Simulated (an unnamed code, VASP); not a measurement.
# One calculation of TiTe2, two programs

```xyz
3
Lattice="3.6798 0.0000 0.0000 -1.8399 3.1868 0.0000 0.0000 0.0000 32.0000" Properties=species:S:1:pos:R:3 pbc="T T T"
Ti    0.0000    0.0000   16.0000
Te    0.0000    2.1245   17.7620
Te    1.8399    1.0623   14.2380
```

The cell was built by a generator and needn't be a form met in nature.

Alike in both runs: functional PBE; dispersion D3(BJ); k mesh 15 × 15 × 1; occupations gaussian, width 0.1 eV; no spin polarisation.

The unnamed code relaxed the structure, and its values are those at the end. VASP's run is a single point on that final structure, the one shown.

|  | VASP | unnamed code |
| --- | --- | --- |
| version | VASP 6.6.1 | unnamed code |
| potentials or method | VASP PAW PBE potentials, release 64 (Ti_sv, Te) | scalar-relativistic, plane waves, PAW |
| plane-wave cutoff (eV) | 520 | 420 |
| valence electrons in the cell | 24 | 44 |

The unnamed code gave:

| Quantity | Value |
| --- | --- |
| gap on the k mesh at the Fermi level (eV) | none |
| rms of the force components (eV/Å) | 0.000 |

Estimate VASP's values.

gap on the k mesh at the Fermi level (eV): none; rms of the force components (eV/Å): 0.005.

A gap of «none» marks a metal or a gap that the smearing closes. The two sets of potentials don't hold the same shells in valence.

The runs have no spin-orbit coupling, so splittings on Te are missing.
